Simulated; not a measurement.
Here is an unrelaxed guess for HfTi3O8.

```
Hf Ti O
1.0
     3.59382    0.00000    0.00000
     0.00000    3.59382    0.00000
     0.00000    0.00000   10.44781
Hf Ti O
1 3 8
Cartesian
  1.7969 1.7969 5.2239
  1.7969 1.7969 0.0000
  0.0000 0.0000 7.8359
  0.0000 0.0000 2.6120
  0.0000 1.7969 1.0302
  0.0000 1.7969 6.2541
  1.7969 0.0000 1.5818
  1.7969 0.0000 6.8057
  1.7969 0.0000 9.4176
  1.7969 0.0000 4.1937
  0.0000 1.7969 8.8661
  0.0000 1.7969 3.6421
```

Level of theory: DFT PBE, scalar-relativistic, plane waves, PAW. Plane waves to 420 eV, a k mesh through Γ of 6×6×2 on the computed 12-atom cell and Gaussian smearing (0.10 eV); collinear spin from starting moments 0.0 1.0 1.0 1.0 0.0 0.0 0.0 0.0 0.0 0.0 0.0 0.0 μB.

Energies over the elements count from the elements' standard structures at the same level (O₂ as a molecule), with no fitted energy shifts.

Question: Estimate its pressure, forces and energy as it stands.

Answer: The pressure is -20.5 GPa (the mean over three directions, positive in compression), the largest force is 1.52 eV/Å, and the energy is −2.86 eV/atom against the elements. The shortest distance is 2.07 Å.

Question: Is it a good guess?

Answer: A fair one: relaxing gains about 0.13 eV/atom in 12 ionic steps and ends at −2.999 eV/atom on the finer mesh. The symmetry stays P-4m2 (No. 115). The volume per atom shrinks by 6.7 %, from 11.2 to 10.5 Å³. The shortest distance goes from 2.07 Å (Hf–O and Ti–O) to 1.92 Å (Ti–O). Conventional cell: a = 3.448 Å, c = 10.587 Å. Hf is surrounded by 4 O at 1.99 Å, 4 O at 2.51 Å, 4 Hf at 3.45 Å and 8 Ti at 3.63 Å; Ti on a site of symmetry -4m2 has 4 O at 1.92 Å and 4 O at 2.46 Å; O on its first site has 2 Ti at 1.92 Å and 2 Ti at 2.47 Å; 4 more sites not described.

The last run used an 8×8×4 mesh (in the run's order of axes) for its 12-atom cell and Gaussian smearing of 0.02 eV. Spin–orbit coupling, which can matter for Hf, is left out. The relaxation can't lower the symmetry of the start, and the grade says only how near the guess is to its own end. A later test with randomly moved atoms led to a structure 137 meV/atom lower, so this end is a saddle point or a shallow minimum.

Wall-clock times with 12 atoms in the input, where recorded: PBE single point, 33 s; PBE cell relaxation (2 runs), 40 s to 3.5 min each. They ran on 4 threads of Intel Xeon at 2.5 GHz (Skylake/Cascade Lake). Launch command: `dft run input.yaml --threads 4 --pin off --max-ram 8192MiB --backend cpu --events-out ev --progress --plain --runs-dir out`. Each time covers all that its run computed. The hosts were shared with other jobs. The program was a development build.
